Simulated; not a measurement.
## Relaxing potassium (dhcp)

The calculation used DFT, BLYP, plane waves (420 eV) with PAW, scalar-relativistic. (PAW data from PBE, frozen cores regenerated.)

k-point mesh 8×8×2, Fermi-Dirac smearing 0.1 eV, no spin polarisation. Cell and atoms relax.

Starting structure:

```
K
1.0
     4.65494    0.00000    0.00000
    -2.32747    4.03130    0.00000
     0.00000    0.00000   15.20303
K
4
Direct
  0.00000 0.00000 0.00000
  0.00000 0.00000 0.50000
  0.33333 0.66667 0.25000
  0.66667 0.33333 0.75000
```

Question: What cell does the relaxation end in?

Answer: P6_3/mmc with a = 4.757 Å, c = 15.490 Å (c/a = 3.257); 75.88 Å³ per atom against 71.32 at the start (6.4 %).

Question: How much energy does the relaxation gain?

Answer: 3.4 meV per atom.

Cost: the BLYP relaxation behind this (4 atoms in its input) took 12 s of wall time on 2 threads of Arm Neoverse V1. The host was shared with other jobs. The program was a development build.
